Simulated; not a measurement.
# BeTe: the cell at several levels of theory

The task here is to estimate one member of a computed series from the others.

Program: an electronic-structure code. PAW datasets, plane waves, zero pressure. All values are calculated for a non-magnetic cell, which may be hypothetical.

### The cell

The sheet's in-plane cell has a = 3.736 Å, b = 3.736 Å (γ = 120.0°), and its outermost atoms lie 0.40 Å apart along the normal. Near Be stand 3 Te at 2.19 Å; near Te stand 3 Be at 2.19 Å.

As a file:

```
Be Te
1.0
     3.73573    0.00000    0.00000
    -1.86787    3.23524    0.00000
     0.00000    0.00000   16.00000
Be Te
1 1
Direct
  0.33333 0.66667 0.50000
  0.66667 0.33333 0.52500
```
Periodic in the plane only; c spans the vacuum.

The first run:

Contents of input.yaml:

```yaml
crystal:
  lattice:
    - [3.7357306043, 0.0, 0.0]
    - [-1.8678653021, 3.235237605, 0.0]
    - [0.0, 0.0, 16.0]
  atoms:
    - { symbol: Be, position: [0.3333333333, 0.6666666667, 0.5] }
    - { symbol: Te, position: [0.6666666667, 0.3333333333, 0.525] }
  periodic: [true, true, false]
kpoints:
  mp_grid: { grid: [12, 12, 1] }
hamiltonian:
  xc: pbe
scf:
  occupations: { method: fermi_dirac, width: 0.02 }
relax:
  f_tol: 0.005
  cell: {}
output:
  write_density: true
  write_potential: true
  elf: true
  volumetric_format: npy
```

Steps of the session up to this table: Relaxation with PBE; Relaxing with r2SCAN; Relaxing with PBEsol; LDA: cell and atoms; Relaxation with HSE06.

One table of the session follows, with a row left open; its other results are not shown here.

| level | a (Å) | area (Å²/atom) |
| --- | --- | --- |
| PBE | 4.028 | 7.024 |
| r2SCAN | 4.023 | 7.008 |
| PBEsol | 3.997 | 6.919 |
| LDA | ? | ? |
| HSE06 | 4.009 | 6.958 |

**Question.** Estimate the row for LDA.

The run gave: a (Å): 3.960; area (Å²/atom): 6.789. In the column «a (Å)» it is the lowest.

In words: The first relaxation changed the area by +16.2 % from the start. LDA gives the smallest cell and PBE the largest; they differ by 3.5 % in area, a mean of 1.7 % in length. The meshes differ: PBE 12×12×1, r2SCAN 6×6×1, PBEsol 6×6×1, LDA 6×6×1, HSE06 6×6×1.

To keep in mind: Warnings in the runs' records: band table not solved further, slab cell height set.

Wall-clock times with 2 atoms in the input: r2SCAN relaxation, 18 s; PBEsol relaxation, 25 s; LDA relaxation, 26 s; PBE relaxation, 39 s; HSE06 relaxation, 95 s. They ran on one NVIDIA H100 GPU, with 2 threads of AMD EPYC 7R13 (Zen 3). The times give a sense of scale, and aren't a controlled comparison. The hosts were shared, so the times are rough. The program was a development build.
